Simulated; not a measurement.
Method: r2SCAN, collinear spin; PAW, plane waves to 500 eV, 2×2×1 Γ-centred mesh, gaussian occupations (width 0.0764 eV), atoms fixed.

Computed maps in the lattice plane spanned by b (left to right, 9.76 Å, 26 points from zero) and c (bottom to top, 12.00 Å, 26 points from zero), 90° apart, at height 0.002 along a. The fields are smooth PAW ones with compensation charges, not the true ones near nuclei.

Valence density. Digits on a logarithmic scale: 0 up to 0.03 e/Å³, each further digit a factor of 1.6, 9 from 1.3 e/Å³ up:
```
00000000000000000000000000
00000000000000000000000000
00000000000000000000000000
00000000000000000000000000
00000000000000000000000000
00000000000000000000000000
00000000000000000000000000
00000000000000000000000000
00000000000000000000000000
22111111221111111221111112
65444344555443445554434445
99766567998656568997656669
99866669999766679999666689
99766567998656568997656669
65444344555443445554434445
22111111221111111221111112
00000000000000000000000000
00000000000000000000000000
00000000000000000000000000
00000000000000000000000000
00000000000000000000000000
00000000000000000000000000
00000000000000000000000000
00000000000000000000000000
00000000000000000000000000
00000000000000000000000000
```

Spin density. Ten even steps from '0' (-0.08 e/Å³) to '9' (0.01 e/Å³):
```
88888888888888888888888888
88888888888888888888888888
88888888888888888888888888
88888888888888888888888888
88888888888888888888888888
88888888888888888888888888
88888888888888888888888888
88888888888888888888888888
88888888888888888888888888
99988888888888888888888899
99988888888888888888888899
99988888888888888888888899
08988888888888888888888898
99988888888888888888888899
99988888888888888888888899
99988888888888888888888899
88888888888888888888888888
88888888888888888888888888
88888888888888888888888888
88888888888888888888888888
88888888888888888888888888
88888888888888888888888888
88888888888888888888888888
88888888888888888888888888
88888888888888888888888888
88888888888888888888888888
```

Question: The cell is Ga₉N₈. Which atoms lie within 0.2 Å of this plane, and where (fractions of b and c)?

Answer: Ga at (0.00, 0.50), Ga at (0.33, 0.50), Ga at (0.67, 0.50). The whole cell:
```
CELL_PARAMETERS angstrom
9.75590 0.00000 0.00000
-4.87795 8.44886 0.00000
0.00000 0.00000 12.00000
ATOMIC_POSITIONS crystal
Ga 0.00203 0.00102 0.50000
Ga 0.00000 0.33333 0.50000
Ga 0.00000 0.66667 0.50000
Ga 0.33333 0.00000 0.50000
Ga 0.33333 0.33333 0.50000
Ga 0.33333 0.66667 0.50000
Ga 0.66565 0.00102 0.50000
Ga 0.66667 0.33333 0.50000
Ga 0.66565 0.66463 0.50000
N 0.11111 0.22222 0.50000
N 0.11111 0.55556 0.50000
N 0.11111 0.88889 0.50000
N 0.44444 0.22222 0.50000
N 0.44444 0.55556 0.50000
N 0.44444 0.88889 0.50000
N 0.77778 0.22222 0.50000
N 0.77778 0.55556 0.50000
```

No atom carries over 0.3 μB, and the net moment is 0.50 μB a cell; the state need not be the lowest.

Origin: a slab in vacuum, so it need not be a known compound. Caveats: the exchange-correlation potential is rough where the density is thin; the k mesh is coarse if the cell is a metal.

The run behind this (17 atoms in its input) needed 1.9 min (wall time) on 4 threads (processor not recorded). The program was a development build.
